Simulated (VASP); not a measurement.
# Ta₁₂C: adsorption on a surface

Ta₁₂C, slab, 13 atoms in the cell. BEEF-vdW; PAW potentials Ta_pv, C (PBE set).

Crystal: Ta, Fm-3m; Vacuum (Å): 10; k-point spacing in the plane (1/Å): 0.3; Face: (1 0 0); Atomic planes: 3; Dipole correction: yes; Starting cell: bulk cell relaxed first with the same functional; Adsorbate: C; Site: bridge; Surface cell: 2, 2; Vacuum around the gas molecule (Å): 10.

## Input

INCAR.step1:
```
PREC = Accurate ; ENCUT = 525
EDIFF = 1E-6 ; ISMEAR = 0
SIGMA = 0.01 ; LREAL = False
LASPH = True ; ALGO = Normal
NELM = 120 ; LWAVE = False
LCHARG = False ; GGA = BF
LUSE_VDW = True ; ZAB_VDW = -1.8867
IBRION = 2 ; NSW = 40
EDIFFG = -0.01 ; ISYM = 0
```

INCAR.step3:
```
PREC = Accurate ; ENCUT = 525
EDIFF = 1E-6 ; ISMEAR = 1
SIGMA = 0.1 ; LREAL = Auto
LASPH = True ; ALGO = Normal
NELM = 120 ; LWAVE = False
LCHARG = False ; GGA = BF
LUSE_VDW = True ; ZAB_VDW = -1.8867
KPAR = 4 ; LVHAR = True
LVACPOTAV = True ; LDIPOL = True
IDIPOL = 3 ; DIPOL = 0.5 0.5 0.5
AMIN = 0.01
```

KPOINTS.step1:
```
Automatic mesh
0
Gamma
  1 1 1
  0 0 0
```

KPOINTS.step3:
```
Automatic mesh
0
Gamma
  4 4 1
  0 0 0
```

POSCAR.step1:
```
H4C
1.0
   11.2600000000      0.0000000000      0.0000000000
    0.0000000000     11.5600000000      0.0000000000
    0.0000000000      0.0000000000     11.8600000000
C H
1 4
Direct
    0.5000000000      0.5000000000      0.5000000000
    0.5559502664      0.5544982699      0.5531197302
    0.4440497336      0.4455017301      0.5531197302
    0.4440497336      0.5544982699      0.4468802698
    0.5559502664      0.4455017301      0.4468802698
```

POSCAR.step2:
```
H
1.0
   10.7500000000      0.0000000000      0.0000000000
    0.0000000000     11.0500000000      0.0000000000
    0.0000000000      0.0000000000     11.3500000000
H
2
Direct
    0.5000000000      0.5000000000      0.4669603524
    0.5000000000      0.5000000000      0.5330396476
```

POSCAR.step3:
```
Ta
1.0
    5.9733630670      0.0000000000      0.0000000000
    0.0000000000      5.9733630670      0.0000000000
    0.0000000000      0.0000000000     14.2238055314
Ta
12
Direct
    0.1250000000      0.1250000000      0.3515233662
    0.1250000000      0.6250000000      0.3515233662
    0.6250000000      0.1250000000      0.3515233662
    0.6250000000      0.6250000000      0.3515233662
    0.3750000000      0.3750000000      0.5000000000
    0.3750000000      0.8750000000      0.5000000000
    0.8750000000      0.3750000000      0.5000000000
    0.8750000000      0.8750000000      0.5000000000
    0.6250000000      0.6250000000      0.6484766338
    0.6250000000      0.1250000000      0.6484766338
    0.1250000000      0.6250000000      0.6484766338
    0.1250000000      0.1250000000      0.6484766338
```

POSCAR.step4:
```
Ta12C
1.0
    5.9733630670      0.0000000000      0.0000000000
    0.0000000000      5.9733630670      0.0000000000
    0.0000000000      0.0000000000     16.2717538810
Ta C
12 1
Direct
    0.1250000000      0.1250000000      0.3072809506
    0.1250000000      0.6250000000      0.3072809506
    0.6250000000      0.1250000000      0.3072809506
    0.6250000000      0.6250000000      0.3072809506
    0.3750000000      0.3750000000      0.4370704484
    0.3750000000      0.8750000000      0.4370704484
    0.8750000000      0.3750000000      0.4370704484
    0.8750000000      0.8750000000      0.4370704484
    0.6250000000      0.6250000000      0.5668599463
    0.6250000000      0.1250000000      0.5668599463
    0.1250000000      0.6250000000      0.5668599463
    0.1250000000      0.1250000000      0.5668599463
    0.6250000000      0.8750000000      0.6927190494
```

Commands (each step's output is kept before the next begins):
```
cat potpaw_PBE.64/C/POTCAR potpaw_PBE.64/H/POTCAR > POTCAR
cp INCAR.step1 INCAR
cp KPOINTS.step1 KPOINTS
cp POSCAR.step1 POSCAR
mpirun -np 4 vasp_gam > vasp.out
cat potpaw_PBE.64/H/POTCAR > POTCAR
rm WAVECAR CHG
cp POSCAR.step2 POSCAR
mpirun -np 4 vasp_gam > vasp.out
cat potpaw_PBE.64/Ta_pv/POTCAR > POTCAR
rm WAVECAR CHG
cp INCAR.step3 INCAR
cp KPOINTS.step3 KPOINTS
cp POSCAR.step3 POSCAR
mpirun -np 4 vasp_std > vasp.out
cat potpaw_PBE.64/Ta_pv/POTCAR potpaw_PBE.64/C/POTCAR > POTCAR
rm WAVECAR CHG
cp POSCAR.step4 POSCAR
mpirun -np 4 vasp_std > vasp.out
```

## Result

- Adsorption energy (eV per adsorbate): 4.55
- Height over the top plane (Å): 2.05
- Shortest bond to the surface (Å): 2.53
- Moved sideways (Å): 0.00
- Change of the work function (eV): 1.17

The work function changes by +1.17 eV.

Limits: C on the (100) face, one per 2×2 surface cell, energies counted from the clean slab and CH₄ less two H₂ molecules, negative if the adsorbate binds; the slab and the adsorbate keep their starting positions, so the energy isn't that of the relaxed adsorbate, and a positive one only means uphill from that reference; the program found no field-free region, so the vacuum level is rough.

VASP 6.6.1 took 2976 s on 4 cores (Intel Xeon Platinum 8488C (Sapphire Rapids)), a shared host.
